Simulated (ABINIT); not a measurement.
GaN in ABINIT: convergence with nband

Input of the first run (nband 10); the others differ in this setting and in those tied to it:

The input run.abi:

```
# Pseudopotentials
pp_dirpath "./"
pseudos "Ga.upf, N.upf"

# Structure
acell 3*1.0
rprim
     5.6325932761     0.0000000000     0.0000000000
    -2.8162966381     4.8779689428     0.0000000000
     0.0000000000     0.0000000000     5.0708343910
ntypat 2
znucl 31 7
natom 2
typat 1 2
xred
     0.6529460000     0.3241240000     0.4761810000
    -0.0209060000    -0.0123390000     0.0056850000
chkprim 0
chksymtnons 0
tolsym 1.0e-6

# Plane-wave basis
ecut 42.0

# k points
kptopt 1
ngkpt 6 6 6
nshiftk 1
shiftk 0.0 0.0 0.0

# Exchange and correlation
ixc 7

# Bands and occupations
nband 10
occopt 4
tsmear 0.05 eV

# SCF cycle
nstep 100
tolvrs 1.0e-10

# Output
iomode 3
prtwf 0
prtden 0
prteig 0
prtebands 0
enunit 1
```

Potentials or basis: PseudoDojo NC SR LDA v0.4.1 standard.

The run is started by

```console
$ abinit run.abi > log 2>&1
```

The cell isn't the ideal one: atoms moved at random, drawn with an rms of 0.05 Å.

The cell was built by a generator and needn't be a form met in nature.

Hardware: 1 thread of Intel(R) Xeon(R) Platinum 8375C CPU @ 2.90GHz (Ice Lake), on a shared host.

```tsv
nband	energy less the tightest run (meV/atom)	SCF cycles	CPU time (s)	peak memory (GiB)
10	0.00	15	70	0.09
11	0.00	13	65	0.09
12	0.00	11	61	0.09
13	0.00	11	74	0.1
14	0.00	11	89	0.1
17	0.00	11	110	0.11
23	0.00	11	130	0.13
```

Against the tightest run, the energy stays within 1 meV/atom from 10 on. The tightest run that finished is the yardstick and may itself not be fully converged.

Caveat, for the tightest run too: the k mesh is coarse (spacing up to 0.41 Å⁻¹), so the values aren't converged.
